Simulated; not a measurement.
Input

```yaml
crystal:
  lattice:
    - [-1.4598499244, 1.4598499244, 1.4598499244]
    - [1.4598499244, -1.4598499244, 1.4598499244]
    - [1.4598499244, 1.4598499244, -1.4598499244]
  atoms:
    - { symbol: Cu, position: [0.0, 0.0, 0.0] }
hamiltonian:
  xc: rpbe
  pseudopotentials:
    kind: paw
    paw:
      Cu: "pseudopotentials/Cu.paw"
basis:
  ecutwfc: 420
  fft_grid_basis: typed
kpoints:
  mp_grid: { grid: [25, 25, 25], shift: [0, 0, 0] }
magnetization:
  spin_polarized: false
scf:
  occupations: { method: fermi_dirac, width: 0.1 }
```

and its output:

```
Engine: dft, aarch64-unknown-linux-gnu
Pseudopotentials: kind: paw
Pseudopotential: Cu, paw, valence charge 19, recommended cutoff 420 eV (normal) 
Functional definition: RPBE
  parameter kappa = 0.804
  parameter beta = 0.06672455060314922
  exchange = rpbe_x(kappa = kappa, mu = beta*pi^2/3)
  correlation = pbe_c(beta = beta)
Crystal: 1 atoms, lattice volume = 12.445 Å³
Basis set: ecut = 420 eV, 225 PW (Γ)
Bands: 14, of which v1, the nominal top of the filled ones, is band 10 counted from 1 (9 counted from 0)
Symmetry: 48 space group operations
Space group: Im-3m (ITA 229), of the structure as read, at distance tolerance 2.3e-5 Å
k-points: 455 of 15625
Non-local potential: Cu, projectors of the file, l = 0: 3, l = 1: 2, l = 2: 3, l = 3: 1
PAW form: soft (Blöchl's): semilocal exchange-correlation on the pseudo side does not see the compensation charge
PAW frozen core: Cu, regenerated for the run's functional, and the local potential with it (the file was generated under x = pbe(κ = 0.804, μ = 0.2195149727645171), c = pbe(β = 0.06672455060314922))
PAW one-centre angular grid: Cu, 590 points (default); XC on 64 Gauss nodes
Initial density: superposition of atomic densities (neutral atoms: chi_scale 0, normalization atom), corrected by the library's trained network
Initial wavefunctions: pseudopotential atomic-orbital guess
Functional: x = rpbe, c = pbe(β = 0.06672455060314922)
SCF iter   1: F=—  HF=-6630.338993 eV  |F-HF|=—  |Δ(HF+E_count)|=         —  Δρ=9.00e-3  dr2=5.02e-3  ethr=1.77e-3  ⟨swp⟩=5.5  Hψ=31745  notcnv=0
SCF iter   2: F=—  HF=-6630.337995 eV  |F-HF|=—  |Δ(HF+E_count)|=   9.98e-4  Δρ=5.21e-4  dr2=1.69e-5  ethr=2.64e-5  ⟨swp⟩=1.9  Hψ=12017  notcnv=0
SCF iter   3: F=—  HF=-6630.338008 eV  |F-HF|=—  |Δ(HF+E_count)|=   1.27e-5  Δρ=4.91e-4  dr2=9.88e-6  ethr=8.92e-8  ⟨swp⟩=2.1  Hψ=10583  notcnv=0  defer=3
SCF iter   4: F=—  HF=-6630.338019 eV  |F-HF|=—  |Δ(HF+E_count)|=   1.13e-5  Δρ=5.16e-5  dr2=1.01e-7  ethr=5.20e-8  ⟨swp⟩=2.1  Hψ=7791  notcnv=0  defer=3
iter 5 did not close the SCF: its close was put off for the readings that it lacked (scf_convergence_deferred on its scf_iter line)
SCF iter   5: F=-6630.338019 eV  HF=-6630.338019 eV  |F-HF|=4.91e-10  |Δ(HF+E_count)|=   1.72e-7  Δρ=2.96e-6  dr2=3.37e-10  ethr=5.30e-10  ⟨swp⟩=2.3  Hψ=10118  notcnv=0  defer=3
SCF iter   6: F=-6630.338019 eV  HF=-6630.338019 eV  |F-HF|=1.82e-12  |Δ(HF+E_count)|=  6.28e-10  Δρ=1.51e-7  dr2=1.29e-12  ethr=1.77e-12  ⟨swp⟩=1.0  Hψ=17547  notcnv=0
SCF 1 converged in 6 iterations: F = -6630.338019 eV  dr2 = 1.29e-12
SCF converged after 6 iterations
Free energy (F): -6630.338019 eV
Harris-Foulkes:  -6630.338019 eV  (|F-HF|=1.82e-12)
Internal energy: -6630.327823 eV  (E = F + TS)
E sigma→0 (E₀):  -6630.332921 eV
Entropy (-TS):   -0.010196 eV (-10.196 meV/atom)
Fermi energy:    15.820491 eV
--- Per-component energies (eV) ---
  E_band       = -375.320114
  E_kinetic    = 299.119045
  E_local      = -4146.795140  (includes V_loc(G=0)·N_el)
  E_nonlocal   = 390.385863
  E_hartree    = 1824.941161
  E_xc         = -89.150665
  E_vxc        = -114.839401  (∫ρ·V_xc dr)
  E_paw        = -1669.116561  (= ΣΔE_a)
  E_vpaw       = -453.073142  (= ΣTr[D̂ρ^β])
  E_aug_tail   = 0.000287  (compensation charges beyond the density's cutoff)
  E_ewald      = -3239.669553
  E_core_change = -0.042261  (= ΣΔE_core)
  E_smearing   = -0.010196  (= −TS)
  E_closure    = -0.000000  (closes the sum)
  Σ components = -6630.338019   (vs F -6630.338019, Δ=0.00e0)
```

Cost: the run behind this took 2.4 s of wall time on 2 threads (processor not recorded). The program was a development build.
